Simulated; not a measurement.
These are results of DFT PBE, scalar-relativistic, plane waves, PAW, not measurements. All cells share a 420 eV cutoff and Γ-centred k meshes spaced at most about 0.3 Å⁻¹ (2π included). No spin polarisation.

These are static total energies at zero pressure.

Compare these two cells of Te2Pb3Se, each relaxed at this level.

A.

Space group Imm2 (No. 44). a = 4.562 Å, b = 19.332 Å, c = 4.629 Å, α = 90.00°, β = 90.00°, γ = 90.00°
| atom | site | symmetry | x | y | z |
| --- | --- | --- | --- | --- | --- |
| Te | 4d | m.. | 0.5000 | 0.1682 | 0.4868 |
| Pb | 4d | m.. | 0.5000 | 0.3390 | 0.5013 |
| Pb | 2b | mm2 | 0.5000 | 0.0000 | 0.5487 |
| Se | 2a | mm2 | 0.0000 | 0.0000 | 0.9720 |

B.

Space group I4/mmm (No. 139). a = 4.573 Å, b = 4.573 Å, c = 19.342 Å, α = 90.00°, β = 90.00°, γ = 90.00°
```tsv
atom	site	symmetry	x	y	z
Te	4e	4mm	0.5000	0.5000	0.3318
Pb	4e	4mm	0.5000	0.5000	0.1603
Pb	2a	4/mmm	0.0000	0.0000	0.0000
Se	2b	4/mmm	0.5000	0.5000	0.0000
```

Question: Which form is favoured at zero pressure, and by what margin per atom?

Answer: They are level within the accuracy (3 meV/atom apart, with A the lower in these runs). A has Te and Se ordered on rock salt sites, space group Imm2 (No. 44), 34.0 Å³/atom and a gap of 0.72 eV on its mesh; B has Te and Se ordered on rock salt sites, space group I4/mmm (No. 139), 33.7 Å³/atom and a gap of 0.52 eV. Counting Se or Te atoms around Pb (for each partner element, those within 1.25 times its shortest distance or 1.15 times the sum of covalent radii, where it is the nearest in units of that sum or under 1.3; a plus sign parts groups by distance over the sum of covalent radii; a slash parts the counts of unlike sites), A has Pb 4+2/6 and B has Pb 6. Origin: A, invented, then shaken at random and relaxed again; B, invented. The lowest form computed isn't among them: it has Te and Se ordered on rock salt sites, space group P-3m1 (No. 164), 33.5 Å³/atom and lies 10 meV/atom below the best shown.

Spin–orbit coupling, which can matter for Pb and Te, is left out. Kohn–Sham gaps at this level usually fall short of measured ones. The missing spin–orbit coupling can work the other way here. Cells relaxed within their symmetry can be saddle points. Some candidate types were left out of the draw beforehand, so a known form may be missing.
